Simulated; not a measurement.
Run this with the Python package of the program (0.2.0) and show what comes out.

Script `prototypes_zr3cd.py`:
```python
"""Relaxed energies of Zr3Cd in several structure types."""

import warnings

import dft as az
import numpy as np
import spglib


def reo3(A, B, a):
    return (
        az.Lattice.cubic(a)
        .space_group(221)
        .atom(A, [0, 0, 0])
        .atom(B, [0.5, 0, 0])
    )


def fe3al(a_site, b_site, a):
    return (
        az.Lattice.fcc(a)
        .space_group(225)
        .atom(a_site, [0, 0, 0])
        .atom(b_site, [0.5, 0.5, 0.5])
        .atom(b_site, [0.25, 0.25, 0.25])
        .primitive()
    )


def cu3au(first, second, a):
    return (
        az.Lattice.cubic(a)
        .space_group(221)
        .atom(first, [0, 0, 0])
        .atom(second, [0, 0.5, 0.5])
    )


def solve(name, crystal, relax=True):
    calc = (
        crystal.calculation()
        .functional("pbesol")
        .basis(630)  # cutoff of the orbital basis
        .scf(tolerance=1e-08, max_iterations=100)
        .kpoints(spacing=0.39)  # the mesh must be finer for metals
        .occupations("gaussian", width=0.1)  # fractional filling near the Fermi level
        .stress()  # GPa
        .band_table()  # levels at the mesh points
    )
    if relax:
        calc = calc.relax(force_tolerance=0.01, max_steps=40, cell=True)
    return calc.run(threads=1, pin="off")

def bulk_modulus(name, outcome, step=0.015):
    # B = -V dP/dV from the pressures of two uniformly scaled cells, atoms held at their fractions
    pressure = []
    for factor in (1 - step, 1.0, 1 + step):
        cell = az.Crystal(lattice=az.Lattice.of(outcome.lattice.cell_ang * factor ** (1 / 3)))
        for site in outcome.report["lattice"]["sites"]:
            cell = cell.atom(site["symbol"], site["position_frac"])
        pressure.append(np.trace(solve(name, cell, relax=False).report["stress_gpa"]) / 3)
    slope, bend = (pressure[0] - pressure[2]) / (2 * step), abs(pressure[0] + pressure[2] - 2 * pressure[1])
    # a jump of mesh or basis between the cells shows as a kink: no modulus then
    return float(slope) if bend < 12 * step**2 * abs(slope) + 0.15 and abs(pressure[1]) < 1.5 else float("nan")

def relaxed_twice(name, crystal):
    # the second pass draws mesh and plane waves anew for the relaxed cell
    first = solve(name, crystal)
    again = az.Crystal(lattice=az.Lattice.of(first.lattice.cell_ang))
    for site in first.report["lattice"]["sites"]:
        again = again.atom(site["symbol"], site["position_frac"])
    return solve(name, again)


def volume_per_atom(outcome):
    return abs(np.linalg.det(outcome.lattice.cell_ang)) / len(outcome.lattice.sites)


def pressure_gpa(outcome):
    return float(np.trace(outcome.report["stress_gpa"]) / 3)


def space_group(outcome):
    sites = outcome.report["lattice"]["sites"]
    kinds = sorted({site["symbol"] for site in sites})
    cell = (outcome.lattice.cell_ang, [site["position_frac"] for site in sites], [kinds.index(site["symbol"]) for site in sites])
    return spglib.get_spacegroup(cell, symprec=0.01)


def main() -> None:
    # starting lattice constants are rough guesses; the relaxation finds the rest
    warnings.simplefilter("ignore", az.DeckWarning)

    phases = {}
    phases["ReO3"] = reo3("Cd", "Zr", 4.86)
    phases["Fe3Al"] = fe3al("Cd", "Zr", 7.07)
    phases["Cu3Au"] = cu3au("Cd", "Zr", 4.46)

    done = {}
    for name, crystal in phases.items():
        try:
            done[name] = relaxed_twice(name, crystal)
        except az.NonConvergedError as error:
            print(name, "did not converge:", str(error)[:120])

    energy = {name: o.report["energy_sigma0_ev"] / len(o.lattice.sites) for name, o in done.items()}
    lowest = min(energy.values())
    rows = [(name, len(o.lattice.sites), 1000 * (energy[name] - lowest), volume_per_atom(o), pressure_gpa(o), space_group(o), bulk_modulus(name, o)) for name, o in done.items()]
    rows.sort(key=lambda row: row[2])
    print("     phase       atoms  dE (meV/atom)  V (A^3/atom)     P (GPa)  space group     B (GPa)")
    for row in rows:
        print(f"{str(row[0]):>10}  {row[1]:10d}  {row[2]:13.1f}  {row[3]:12.3f}  {row[4]:10.2f}  {str(row[5]):>11}  {row[6]:10.0f}")
    print("order:", " < ".join(row[0] for row in rows))


if __name__ == "__main__":
    main()
```

```console
$ python prototypes_zr3cd.py
     phase       atoms  dE (meV/atom)  V (A^3/atom)     P (GPa)  space group     B (GPa)
     Cu3Au           4            0.0        21.321       -0.01  Pm-3m (221)         100
     Fe3Al           4          112.5        21.133       -0.00  Fm-3m (225)         101
      ReO3           4         2065.8        36.618        0.00  Pm-3m (221)          53
order: Cu3Au < Fe3Al < ReO3
```

What to keep in mind:
- These settings explore the input space; cutoff and mesh may be short of convergence.
- The program warned that this SCF threshold is loose for forces or stresses.
- Pressure is positive in compression.
- The cells are built on prototypes, so most aren't the phase found in nature. Rows bear the name of their start, and a relaxation keeps or raises the symmetry. Differences under about 40 meV an atom lie within the error of mesh and functional.
- The script silences the warnings on its input, which a real study should read.
- Finished in 100 s on 1 thread of Arm Neoverse V2, with other jobs on the host, peak memory 0.58 GiB.

(Lines on the test bed's own set-up are left out of the output.)
